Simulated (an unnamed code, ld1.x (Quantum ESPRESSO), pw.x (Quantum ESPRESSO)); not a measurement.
From atom to crystal: ultrasoft potential for lithium (Li)

ld1.x (Quantum ESPRESSO) 7.5 input, shortened:

```
&input
   title='Li', zed=3., rel=1, dft='PBE', iswitch=3,
   config='[He] 2s1 2p0 3d-2'
 /
 &inputp
   pseudotype=3, tm=.true., lloc=-1, rcloc=2.05,
   nlcc=.false.,
   which_augfun='PSQ', rmatch_augfun=0.80
 /
6
1S  1  0   2.00   0.00  0.90  1.20  0.0
2S  2  0   1.00   0.00  0.90  1.20  0.0
2P  2  1   0.00   0.00  4.30  4.75  0.0
2P  2  1   0.00   1.55  4.30  4.75  0.0
3D  3  2  -2.00   0.30  4.60  5.00  0.0
3D  3  2  -2.00   1.45  4.60  5.00  0.0
 &test
   configts(1)='1s2 2s1 2p0'
 /
```

Atomic tests: cutoffs needed: 45 Ry and 70 Ry (the cutoffs (Ry, on a coarse ladder) from which the occupation-weighted sum of valence levels, in a spherical-Bessel basis at the reference potential, stays within 10 and 1 mRy of its value at 400 Ry); ghost test: no extra level below or beside the all-electron valence levels (s, p, d, f tested) (spherical-Bessel basis up to 400 Ry, 20 bohr box); configuration tests: test run stopped at test 2 of 4 (negative rho), 1 before it not solved.

Crystal test: diamond Li in pw.x 7.5, no spin, 8³ k-points, Fermi–Dirac smearing 0.01 Ry, cutoffs 85/900 Ry. The reference is all-electron LAPW (unnamed code) with the same functional, mesh and smearing; V0 and B0 come from Birch–Murnaghan fits to the pressures at five volumes. Errors are pseudo minus all-electron; Δ is the rms difference of the E(V) curves that follow from these fits, minima aligned, over ±6 % about the mean V0. Mesh and smearing are coarse, so the numbers serve the comparison and aren't converged zero-temperature values; the lattice is a test structure that the element need not adopt.

All-electron: a0 = 5.932 Å (V0 = 26.09 Å³/atom), B0 = 5.4 GPa.

**Question.** How far does the potential miss the all-electron equation of state?

**Answer.** mean pressure error (GPa): -5.98. The pressure does not cross zero within the volumes sampled, so no fit is given. The largest radius (5.00 bohr) exceeds half the bond length (2.43 bohr), so the spheres overlap, which is one possible source of error among others. This is a poor potential for the solid. Atomic configuration tests: test run stopped at test 2 of 4 (negative rho), 1 before it not solved.

```json
{"V (Å³/atom)": "24.857", "P all-electron (GPa)": "0.28", "P pseudo (GPa)": "-3.43"}
{"V (Å³/atom)": "25.511", "P all-electron (GPa)": "0.12", "P pseudo (GPa)": "-5.00"}
{"V (Å³/atom)": "26.165", "P all-electron (GPa)": "-0.02", "P pseudo (GPa)": "-6.27"}
{"V (Å³/atom)": "26.819", "P all-electron (GPa)": "-0.14", "P pseudo (GPa)": "-7.25"}
{"V (Å³/atom)": "27.473", "P all-electron (GPa)": "-0.26", "P pseudo (GPa)": "-7.96"}
```

**Question.** At the middle volume, how do free energy and pressure move when the wave cutoff is lowered (ecutrho held at 900 Ry)?

**Answer.**

| cutoff (Ry) | shift of F (meV/atom) | shift of P (GPa) |
| --- | --- | --- |
| 38 | +182.0 | -1.96 |
| 51 | +53.8 | -1.29 |
| 68 | +3.0 | -0.20 |

Input at the middle volume:

```
&control
  calculation='scf', prefix='x', pseudo_dir='./', outdir='./tmp', tstress=.true., disk_io='none'
/
&system
  ibrav=0, nat=2, ntyp=1, ecutwfc=85, ecutrho=900, nbnd=10,
  occupations='smearing', smearing='fd', degauss=0.01
/
&electrons
  conv_thr=1e-09, mixing_beta=0.4, electron_maxstep=70
/
ATOMIC_SPECIES
Li 1.0 Li.UPF
CELL_PARAMETERS angstrom
  0.00000000 2.96874968 2.96874968
  2.96874968 0.00000000 2.96874968
  2.96874968 2.96874968 0.00000000
ATOMIC_POSITIONS crystal
Li 0.0000 0.0000 0.0000
Li 0.2500 0.2500 0.2500
K_POINTS automatic
8 8 8 0 0 0
```

```bash
pw.x < Li.scf.in > Li.scf.out
```

Lines of the output:

```
Message from routine setup:
     using ibrav=0 with symmetry is DISCOURAGED, use correct ibrav instead
     lattice parameter (alat)  =       7.9339  a.u.
     unit-cell volume          =     353.1403 (a.u.)^3
     number of electrons       =         6.00
     number of Kohn-Sham states=           10
     kinetic-energy cutoff     =      85.0000  Ry
     charge density cutoff     =     900.0000  Ry
     scf convergence threshold =      1.0E-09
     Exchange-correlation= PBE
     number of k points=    29  Fermi-Dirac smearing, width (Ry)=  0.0100
     iteration #  1     ecut=    85.00 Ry     beta= 0.40
     total energy              =     -29.70535733 Ry
     estimated scf accuracy    <       0.02869082 Ry
     iteration #  2     ecut=    85.00 Ry     beta= 0.40
     total energy              =     -29.71101291 Ry
     estimated scf accuracy    <       0.02108769 Ry
     iteration #  3     ecut=    85.00 Ry     beta= 0.40
     total energy              =     -29.71454273 Ry
     estimated scf accuracy    <       0.01123541 Ry
     iteration #  4     ecut=    85.00 Ry     beta= 0.40
     total energy              =     -29.68666132 Ry
     estimated scf accuracy    <       0.00450069 Ry
     iteration #  5     ecut=    85.00 Ry     beta= 0.40
     total energy              =     -29.69869837 Ry
     estimated scf accuracy    <       0.00465921 Ry
     iteration #  6     ecut=    85.00 Ry     beta= 0.40
     total energy              =     -29.71790814 Ry
     estimated scf accuracy    <       0.00060494 Ry
     iteration #  7     ecut=    85.00 Ry     beta= 0.40
     total energy              =     -29.71807292 Ry
     estimated scf accuracy    <       0.00034316 Ry
     iteration #  8     ecut=    85.00 Ry     beta= 0.40
     total energy              =     -29.71817010 Ry
     estimated scf accuracy    <       0.00000376 Ry
     [... 2 iterations left out ...]
     iteration # 11     ecut=    85.00 Ry     beta= 0.40
     total energy              =     -29.71822990 Ry
     estimated scf accuracy    <       0.00001924 Ry
     iteration # 12     ecut=    85.00 Ry     beta= 0.40
     total energy              =     -29.71823226 Ry
     estimated scf accuracy    <       0.00000014 Ry
     iteration # 13     ecut=    85.00 Ry     beta= 0.40
     total energy              =     -29.71823266 Ry
     estimated scf accuracy    <       0.00000026 Ry
     iteration # 14     ecut=    85.00 Ry     beta= 0.40
     total energy              =     -29.71823288 Ry
     estimated scf accuracy    <       0.00000004 Ry
     iteration # 15     ecut=    85.00 Ry     beta= 0.40
     total energy              =     -29.71823291 Ry
     estimated scf accuracy    <       0.00000004 Ry
     iteration # 16     ecut=    85.00 Ry     beta= 0.40
     total energy              =     -29.71823295 Ry
     estimated scf accuracy    <          3.3E-09 Ry
     iteration # 17     ecut=    85.00 Ry     beta= 0.40
     total energy              =     -29.71823298 Ry
     estimated scf accuracy    <       0.00000002 Ry
     iteration # 18     ecut=    85.00 Ry     beta= 0.40
     the Fermi energy is     0.1084 ev
!    total energy              =     -29.71823299 Ry
     estimated scf accuracy    <          1.2E-10 Ry
     smearing contrib. (-TS)   =      -0.00335126 Ry
     The total energy is F=E-TS. E is the sum of the following terms:
     one-electron contribution =     -23.17564590 Ry
     hartree contribution      =       9.71790225 Ry
     xc contribution           =      -7.61540683 Ry
     ewald contribution        =      -8.64173125 Ry
     convergence has been achieved in  18 iterations
          total   stress  (Ry/bohr**3)                   (kbar)     P=      -62.74
     Message from routine punch:
     Nothing written, as per user request (disk_io='none')
```

The run at the middle volume (29 k-points, 18 iterations) took about 2.1 min on one core of a shared host (Neoverse-N1, 64 threads, 498 GiB, load 64).
